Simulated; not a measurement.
Theory: DFT PBE, scalar-relativistic, plane waves, PAW. All cells share a 420 eV cutoff and Γ-centred k meshes spaced at most about 0.3 Å⁻¹ (about 0.25 or finer for metals, 2π included). No spin polarisation.

Each guess is relaxed in cell and atoms at zero pressure, on a coarse mesh first where it starts far from rest and then on a converged one. The steps can't lower the symmetry of the start, but it can rise. Energies are static (0 K, no zero-point motion).

Two unrelaxed guesses for SiC4:

Guess 1.

```cif
data_structure
_symmetry_space_group_name_H-M 'P6_3/mmc'
_symmetry_Int_Tables_number 194
_cell_length_a 2.6893
_cell_length_b 2.6893
_cell_length_c 21.2199
_cell_angle_alpha 90.000
_cell_angle_beta 90.000
_cell_angle_gamma 120.000
_cell_volume 132.90
loop_
_atom_site_label
_atom_site_type_symbol
_atom_site_symmetry_multiplicity
_atom_site_Wyckoff_symbol
_atom_site_fract_x
_atom_site_fract_y
_atom_site_fract_z
_atom_site_occupancy
Si1 Si 2 d 0.33333 0.66667 0.75000 1
C1 C 4 f 0.33333 0.66667 0.95000 1
C2 C 4 f 0.33333 0.66667 0.15000 1
```

Guess 2.

```cif
data_structure
_symmetry_space_group_name_H-M 'C2/m'
_symmetry_Int_Tables_number 12
_cell_length_a 5.1354
_cell_length_b 3.6329
_cell_length_c 4.1273
_cell_angle_alpha 90.000
_cell_angle_beta 108.857
_cell_angle_gamma 90.000
_cell_volume 72.87
loop_
_atom_site_label
_atom_site_type_symbol
_atom_site_symmetry_multiplicity
_atom_site_Wyckoff_symbol
_atom_site_fract_x
_atom_site_fract_y
_atom_site_fract_z
_atom_site_occupancy
Si1 Si 2 b 0.00000 0.50000 0.00000 1
C1 C 4 i 0.65750 0.50000 0.65500 1
C2 C 4 i 0.16370 0.50000 0.67500 1
```

Question: Which guess leads to the lower structure, and by how much?

Answer: Guess 1 ends lower, by 0.78 eV/atom. Guess 1: P6_3/mmc at 13.3 Å³/atom → P6_3/mmc at 14.1 Å³/atom; Guess 2: C2/m at 7.3 Å³/atom → C2/m at 13.2 Å³/atom. Counting C atoms around Si (those within 1.25 times the shortest such distance or 1.15 times the sum of covalent radii; a plus sign parts nearer from farther groups; the shortest distance is added where it is long for a bond), the end of guess 1 has Si 26 from 4.5 Å and the end of guess 2 has Si 4+2. The end of guess 1 holds Si–Si nets (shortest 2.47 Å) and C–C nets (shortest 1.43 Å); the end of guess 2 holds C–C chains (shortest 1.37 Å). End of guess 1. Conventional cell: a = 2.470 Å, c = 26.716 Å. Around Si lie 6 Si at 2.47 Å; C on its first site has 3 C at 1.43 Å; C on its second site has 3 C at 1.43 Å. End of guess 2. Conventional cell: a = 4.831 Å, b = 7.170 Å, c = 4.150 Å, β = 112.9°. Si is surrounded by 4 C at 1.96 Å and 2 C at 2.41 Å; around C on its first site lie 2 C at 1.37–1.41 Å and 1 Si at 1.96 Å; around C on its second site lie 2 C at 1.41–1.42 Å, 1 Si at 1.96 Å, 1 C at 2.30 Å and 1 Si at 2.41 Å.

Cells without such a test can be saddle points. Shaken at random and relaxed again, the end of guess 2 falls into a cell with space group P-1 (No. 2), 0.39 eV/atom lower, so it is a saddle point or a shallow minimum. Even the lowest of the cells shown lies +0.19 eV/atom against the elements. Weakly bound directions are ill-defined at this level, which has no dispersion term (P6_3/mmc, C2/m), and this can change margins and order among such cells. Some candidate types were left out of the draw beforehand, so a known form may be missing.
